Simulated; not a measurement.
Method: DFT PBE, scalar-relativistic, plane waves, PAW. Settings: cutoff 420 eV, Γ-centred meshes spaced at most about 0.3 Å⁻¹, and about 0.25 Å⁻¹ or finer for metals (2π included), Gaussian smearing. No spin polarisation.

Temperature and zero-point effects are left out.

Two relaxed structures of HfNb₂O₂:

A.

Space group I4/mmm (No. 139). a = 3.368 Å, b = 3.368 Å, c = 13.469 Å, α = 90.00°, β = 90.00°, γ = 90.00°
```csv
atom,site,symmetry,x,y,z
Hf,2a,4/mmm,0.0000,0.0000,0.0000
Nb,4e,4mm,0.5000,0.5000,0.1556
O,4d,-4m2,0.0000,0.5000,0.2500
```

B.

Space group Cmmm (No. 65). a = 2.877 Å, b = 20.676 Å, c = 2.872 Å, α = 90.00°, β = 90.00°, γ = 90.00°
```csv
atom,site,symmetry,x,y,z
Hf,2a,mmm,0.0000,0.0000,0.0000
Nb,4i,m2m,0.5000,0.3699,0.0000
O,4j,m2m,0.5000,0.1640,0.5000
```

Problem. Which would you expect to be lower, and how large is the difference?

Solution. A is lower, by 15 meV/atom. A has space group I4/mmm (No. 139), 15.3 Å³/atom and no gap on its mesh; B has space group Cmmm (No. 65), 17.1 Å³/atom and no gap. Counting O atoms around Hf and Nb (those within 1.25 times the shortest such distance or 1.15 times the sum of covalent radii; the shortest distance is added where it is long for a bond), A has Hf 8 from 3.8 Å, Nb 4 and B has Hf 8 from 4.0 Å, Nb 4. Both come from invented guesses. The lowest form computed isn't among them: it has space group P-3m1 (No. 164), 13.4 Å³/atom and lies 0.34 eV/atom below the best shown.

The k mesh leaves some 4 meV/atom of noise in the energy of each metallic cell. Weakly bound directions are ill-defined at this level, which has no dispersion term (Cmmm), and this can change margins and order among such cells. Spin–orbit coupling, which can matter for Hf, is left out. A magnetic state wasn't ruled out in cells without spin, among them I4/mmm, Cmmm. Cells relaxed within their symmetry can be saddle points. Some structure types and database cells were kept out of the candidates from the start, so a known form may be missing.
